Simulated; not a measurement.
**Structures of Sr3Mn: which is lowest?**

Plane-wave DFT with scalar-relativistic PAW potentials, cutoff 420 eV, Γ-centred meshes chosen by cell and gap, Gaussian smearing with energies taken to zero width. Every cell was relaxed (cell and atoms) in a run of its own, within the symmetry of its start. Functional: PBE.

Relaxed structures (starts from databases or built by putting these elements on another compound's sites):
A. Pm-3m, 4 atoms in the computed cell, a = 5.508 Å; sites (symmetry × multiplicity) Sr 4/mm.m × 3, Mn m-3m × 1; start: built
B. Pm-3n, 8 atoms in the computed cell, a = 6.966 Å; sites (symmetry × multiplicity) Sr -4m.2 × 6, Mn m-3. × 2; start: built

Problem. Rank them by energy. Could pressure change the order?

Solution.
| structure | group | E − E(lowest) (meV/atom) | V (Å³/atom) | gap on mesh (eV) |
| --- | --- | --- | --- | --- |
| A | Pm-3m | 0.0 | 41.77 | 0.00 |
| B | Pm-3n | 37 | 42.24 | 0.00 |

A is lowest, 37 meV/atom under B. The lowest is also the densest of these, so pressure wouldn't bring one of the others in at first order. Other structures may lie lower than all of these, and vibrations aren't counted.

Only parallel moments were tried here. Magnetic cells started from one order each; another order can shift an energy by tens of meV per atom.

Of two timed runs behind this (PBE cell relaxation; inputs of 4 to 8 atoms), the shorter took 97 s of wall time and the longer 5.1 min, on one thread of Arm Neoverse V1 or Intel Xeon Platinum 8375C (Ice Lake). Launch command: `dft run input.yaml --threads 1 --pin off --max-ram 2560MiB --backend cpu --events-out ev --progress --plain --runs-dir out`. The hosts were shared, so the times are rough. The program was a development build.
